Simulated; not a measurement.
# InRh: reference runs

Reference runs on InRh: the cell as given.

Program: an electronic-structure code. These are calculated values, not measurements. Logs are shortened: lines on timing, memory, paths and dates and some standing lists are left out, and cuts for length are marked.

**1. The sheet as given**

The cell holds a sheet with vacuum, 2 atoms: a = 4.427 Å, b = 4.427 Å, c = 23.800 Å, α = 90.00°, β = 90.00°, γ = 120.00°.

The cell was built by a generator and needn't be a form met in nature.

**2. Single point, PBE**

File input.yaml:

```yaml
crystal:
  lattice:
    - [4.42688, 0.0, 0.0]
    - [-2.21344, 3.83379, 0.0]
    - [0.0, 0.0, 23.8]
  atoms:
    - { symbol: In, position: [0.0, 0.0, 0.29412] }
    - { symbol: Rh, position: [0.66667, 0.33333, 0.29412] }
kpoints:
  mp_grid: { grid: [7, 7, 1] }
scf:
  occupations: { method: fermi_dirac, width: 0.05 }
hamiltonian:
  xc: pbe
  pseudopotentials: { kind: all_electron, lapw: { basis_error: 0.001 } }
output:
  forces: true
  stress: true
  eigenvalues: true
  populations: true
```

Potentials or basis: all-electron LAPW, scalar-relativistic.

Run with:

```bash
dft run input.yaml --threads 4 --pin off --max-ram 12288MiB --backend cpu --events-out ev --progress --plain --runs-dir out
```

What it wrote:

```text
Warning: the atoms were moved onto the symmetric positions of the space group found under crystal.symmetry.tolerance 1.0e-5 (fractional; no operation is sought that the atoms, as they stand in a round, miss by more than twice it, and no atom is moved by as much as it), and the run uses the moved positions. Before a round's move an operation carried an atom to 2.21e-5 Å from where it should land, the largest such distance. Atom 1 (counting from 0) moved farthest, by 2.56e-5 Å; the longest move in fractions of the cell, of whichever atom, is 0.47 of the tolerance, in 1 round. To run the atoms as typed, lower crystal.symmetry.tolerance until the operations that they miss are no longer found, or set crystal.symmetry.detect: false (a key that needs symmetry detection or time reversal refuses this as the deck is read). The positions used, in the order of the run's atom list: position: [5.5510939473021013e-17, -1.8503646491007004e-17, 0.29412]; position: [0.6666666666666667, 0.3333333333333333, 0.29412]; The lattice was moved too: crystal.lattice keeps the space group found at crystal.symmetry.tolerance 1.0e-5 only nearly: the operation that it misses by the most changes a squared length by the fraction 2.44e-7. The run uses the lattice that is a stretch of the typed one, with no rotation, onto the one that keeps every operation to a double's rounding (on a very oblique basis the stretch itself rounds by more); the deck's lattice vector that moved farthest moved by 3.11e-7 Å. To run the lattice as typed, set crystal.symmetry.tolerance under 2.43e-7, the least fraction by which an operation that the lattice misses changes a squared length (the same key also sets how far an atom may lie from its image, so lowering it can lose operations that the atoms keep only within it), or set crystal.symmetry.detect: false, as for the atoms. crystal.lattice made exact, in Å and degrees: [[4.4268796885165065, 0.0, 0.0], [-2.2134398442582532, 3.833790269752637, 0.0], [0.0, 0.0, 23.8]]. Pasted over the deck's crystal.lattice, beside positions in fractional coordinates, it runs the same cell (given as lengths and angles, that cell in the form's own orientation, a rigid turn of the misfit's size from the one run here, for which a checkpoint.post_process_only pass over this run's state can be refused: where this run relaxes nothing, give such a pass this deck's own crystal.lattice, as typed; behind a relaxation, as crystal.lattice, the state's own cell, identity.cell in its checkpoint.json), and a matrix so pasted ends this notice, except on a very skew basis of the lattice, where the rounding of the pasted numbers themselves can read as a misfit: the cell is then moved again, and that move is told again. The lattice as run is in this notice's lattice.as_run_ang field (Run.prep()["deck_notices"] in Python, the deck_notice line of an events file, deck_notices of dft run --dry-run=json, or deck_notices in record.json in the deck's checkpoint.write directory).
Warning: RAYON_NUM_THREADS=4 ignored (pool sized by the plan → 4); use --threads N
In: projections on atomic orbitals take those of the free atom 1s2 2s2 2p6 3s2 3p6 3d10 4s2 4p6 4d10 5s2 5p1, of charge +0.00 (hamiltonian.pseudopotentials.projection_atoms)
Rh: projections on atomic orbitals take those of the free atom 1s2 2s2 2p6 3s2 3p6 3d10 4s2 4p6 4d8 5s1, of charge +0.00 (hamiltonian.pseudopotentials.projection_atoms)
LAPW: plane waves up to 9.089 Å⁻¹, error target 1.0e-3 eV per atom; small_component_spin mean_spin; Rh in spheres of 1.268 Å, 33 of its electrons in bands, Dirac shells []; In in spheres of 1.288 Å, 21 of its electrons in bands, Dirac shells [] (how accurate: hamiltonian.pseudopotentials.lapw.basis_error, Limitations)
Engine: dft, x86_64-unknown-linux-gnu
Pseudopotentials: kind: all_electron
Pseudopotential: In, LAPW, valence charge 21, lapw/all_electron/scalar/gaussian/In, Koelling and Harmon's equation, gaussian nucleus
Pseudopotential: Rh, LAPW, valence charge 33, lapw/all_electron/scalar/gaussian/Rh, Koelling and Harmon's equation, gaussian nucleus
Functional definition: PBE
  parameter kappa = 0.804
  parameter beta = 0.06672455060314922
  exchange = pbe_x(kappa = kappa, mu = beta*pi^2/3)
  correlation = pbe_c(beta = beta)
Crystal: 2 atoms, lattice volume = 403.927 Å³
Basis set: ecut = 314.76148839009676 eV, 5121 PW (Γ), exchange–correlation at level 2
Bands: 33, of which v1, the nominal top of the filled ones, is band 27 counted from 1 (26 counted from 0)
Symmetry: 12 space group operations
Space group: P-6m2 (ITA 187), of the structure as read, at distance tolerance 7.4e-5 Å
k-points: 8 of 49 (time reversal used)
Non-local potential: In, projectors of the file, none
Non-local potential: Rh, projectors of the file, none
Initial density: superposition of atomic densities (neutral atoms: chi_scale 0, normalization atom)
Initial wavefunctions: plane waves of lowest kinetic energy (no species holds an atomic orbital)
Functional: x = pbe(κ = 0.804, μ = 0.2195149727645171), c = pbe(β = 0.06672455060314922)
iter 1 solved again at ethr=2.99e-3 eV; its pass at ethr=1.00e-1 eV (dr2=1.61e0 eV) is discarded
SCF iter   1: F=—  HF=-290231.354197 eV  |F-HF|=—  |Δ(HF+E_count)|=         —  Δρ=1.23e-2  dr2=1.62e0  ethr=2.99e-3  ⟨swp⟩=2.2  Hψ=1594  notcnv=0
preconditioner: auto → LDOS  [insulator: Δε(μ)=0.398 eV  Ē_g=11.549 eV  σ=0.050 eV  W_gap=0.96  n_scr=68 (ndim 8)  ℏωp=8.7 eV  f_vac=0.808  D(μ)=0.19/eV (n_scr^D=2)  ε∞_Penn≈1.6  β→1.0]
SCF iter   2: F=—  HF=-290231.298674 eV  |F-HF|=—  |Δ(HF+E_count)|=   5.55e-2  Δρ=1.32e-2  dr2=1.55e0  ethr=2.99e-3  ⟨swp⟩=3.2  Hψ=856  notcnv=0
iter 3 solved again at ethr=2.41e-4 eV; its pass at ethr=2.88e-3 eV (dr2=1.30e-1 eV) is discarded
SCF iter   3: F=—  HF=-290230.914288 eV  |F-HF|=—  |Δ(HF+E_count)|=   3.84e-1  Δρ=3.37e-3  dr2=1.31e-1  ethr=2.41e-4  ⟨swp⟩=2.5  Hψ=1326  notcnv=0
SCF iter   4: F=—  HF=-290230.879401 eV  |F-HF|=—  |Δ(HF+E_count)|=   3.49e-2  Δρ=9.91e-4  dr2=8.84e-3  ethr=2.41e-4  ⟨swp⟩=3.0  Hψ=794  notcnv=0
SCF iter   5: F=—  HF=-290230.878079 eV  |F-HF|=—  |Δ(HF+E_count)|=         —  Δρ=2.05e-4  dr2=3.80e-4  ethr=1.64e-5  ⟨swp⟩=2.8  Hψ=774  notcnv=0
the basis was enlarged: its passes take 234.0 KiB over the memory plan, 4 of 4 planned eigensolver slots
SCF iter   6: F=—  HF=-290230.878185 eV  |F-HF|=—  |Δ(HF+E_count)|=   1.06e-4  Δρ=5.71e-5  dr2=1.42e-5  ethr=7.03e-7  ⟨swp⟩=3.0  Hψ=819  notcnv=0
SCF iter   7: F=—  HF=-290230.878206 eV  |F-HF|=—  |Δ(HF+E_count)|=   2.11e-5  Δρ=1.98e-5  dr2=2.43e-6  ethr=2.64e-8  ⟨swp⟩=3.0  Hψ=788  notcnv=0
SCF iter   8: F=—  HF=-290230.878209 eV  |F-HF|=—  |Δ(HF+E_count)|=   2.68e-6  Δρ=4.86e-6  dr2=2.04e-7  ethr=4.50e-9  ⟨swp⟩=3.0  Hψ=794  notcnv=0
SCF iter   9: F=-290230.878209 eV  HF=-290230.878209 eV  |F-HF|=2.69e-8  |Δ(HF+E_count)|=   2.23e-8  Δρ=1.75e-6  dr2=2.02e-8  ethr=3.79e-10  ⟨swp⟩=3.0  Hψ=785  notcnv=0
SCF 1 converged in 9 iterations: F = -290230.878209 eV  dr2 = 2.02e-8
SCF converged after 9 iterations
Free energy (F): -290230.878209 eV
Harris-Foulkes:  -290230.878209 eV  (|F-HF|=2.69e-8)
Internal energy: -290230.866280 eV  (E = F + TS)
E sigma→0 (E₀):  -290230.872244 eV
Entropy (-TS):   -0.011929 eV (-5.965 meV/atom)
Fermi energy:    -2.557706 eV
--- Per-component energies (eV) ---
  E_band       = -7189.516233
  E_kinetic    = 303604.008031
  E_xc         = -8132.920299
  E_electrostatic = -585701.954012  (all electrons and nuclei)
  E_smearing   = -0.011929  (= −TS)
  E_closure    = 0.000000  (closes the sum)
  E_atoms      = -290223.452747  (free atoms, spherical and without spin; not in F)
  Σ components = -290230.878209   (vs F -290230.878209, Δ=0.00e0)
  Basis errors (estimates in eV, not in F): energy 5.2e-4 per atom: plane waves 4.7e-4 (2.9e-4 summed), levels above the bands 1.3e-51, relativity 5.0e-8, radial functions 4.2e-5, core shells 1.4e-6; eigenvalues (radial functions only) 1.4e-6; not estimated: angular momenta, meshes, grids; target (lapw.basis_error) 1.0e-3; muffin-tin radii Rh 1.268 Å, In 1.288 Å
--- Forces (eV/Å), atoms counted from 1 ---
  atom   1  In    -0.00000000    -0.00000000     0.00000000
  atom   2  Rh     0.00000000     0.00000000    -0.00000000
  max |Σ_I F_I| component: 1.39e-17 eV/Å
--- Stress (GPa, compression-positive) ---
        0.009390       0.000000       0.000000
        0.000000       0.009390       0.000000
        0.000000       0.000000       0.000011
  P = ⅓ Tr σ = 0.0063 GPa (0.063 kbar)
--- Band table (eV; the first three rows and the last of 8) ---
  k-point 0: bands = ["-479.3317", "-479.3317", "-479.0834", "-297.2723", "-297.2723", "-297.0928", "-297.0928", "-297.0494", "-117.2500", "-79.1799", "-75.7908", "-75.7055", "-75.7055", "-47.3069", "-47.3069", "-46.8650", "-16.4147", "-16.3284", "-16.3284", "-16.3230", "-16.3230", "-8.2005", "-4.3224", "-4.3224", "-2.9411", "-2.9411", "-2.8121", "-1.9608", "1.6846", "2.1055", "2.2861", "3.0835", "3.3876"]
  k-point 1: bands = ["-479.3317", "-479.3317", "-479.0834", "-297.2723", "-297.2723", "-297.0928", "-297.0928", "-297.0494", "-117.2500", "-79.1800", "-75.7908", "-75.7055", "-75.7053", "-47.3072", "-47.3068", "-46.8650", "-16.4103", "-16.3334", "-16.3295", "-16.3292", "-16.3267", "-8.0157", "-4.3529", "-4.1953", "-3.1600", "-2.9448", "-2.7956", "-1.5282", "1.6103", "1.9202", "2.3152", "2.4964", "2.5934"]
  k-point 2: bands = ["-479.3317", "-479.3317", "-479.0834", "-297.2723", "-297.2723", "-297.0928", "-297.0928", "-297.0494", "-117.2500", "-79.1803", "-75.7908", "-75.7055", "-75.7049", "-47.3079", "-47.3066", "-46.8650", "-16.4005", "-16.3573", "-16.3349", "-16.3320", "-16.3309", "-7.5342", "-4.3474", "-3.8634", "-3.4279", "-2.9530", "-2.7628", "-0.6452", "-0.5689", "1.3459", "2.4804", "2.9163", "3.1118"]
  k-point 7: bands = ["-479.3317", "-479.3317", "-479.0834", "-297.2723", "-297.2723", "-297.0928", "-297.0928", "-297.0494", "-117.2500", "-79.1806", "-75.7908", "-75.7055", "-75.7044", "-47.3086", "-47.3066", "-46.8650", "-16.3878", "-16.3799", "-16.3513", "-16.3404", "-16.3274", "-6.8524", "-3.8508", "-3.5380", "-3.2026", "-3.0572", "-2.7326", "-2.2556", "-1.5376", "0.9563", "2.5272", "4.0664", "4.1138"]
--- Löwdin populations: 2 sites ---
  site symbol       q [e]
     0     In     48.7911
     1     Rh     45.1413
  spilling = 0.000719 (of n_electrons = 94.000000)
```

Run time: 35 s. Hardware: 4 threads of Intel Xeon at 2.50GHz (Skylake/Cascade Lake), shared host; peak memory 1.1 GiB.

What came out:

```
Free energy     : -290230.8782 eV
Loewdin charges : In +0.21; Rh -0.14 e
Work function   : 4.66 eV
```
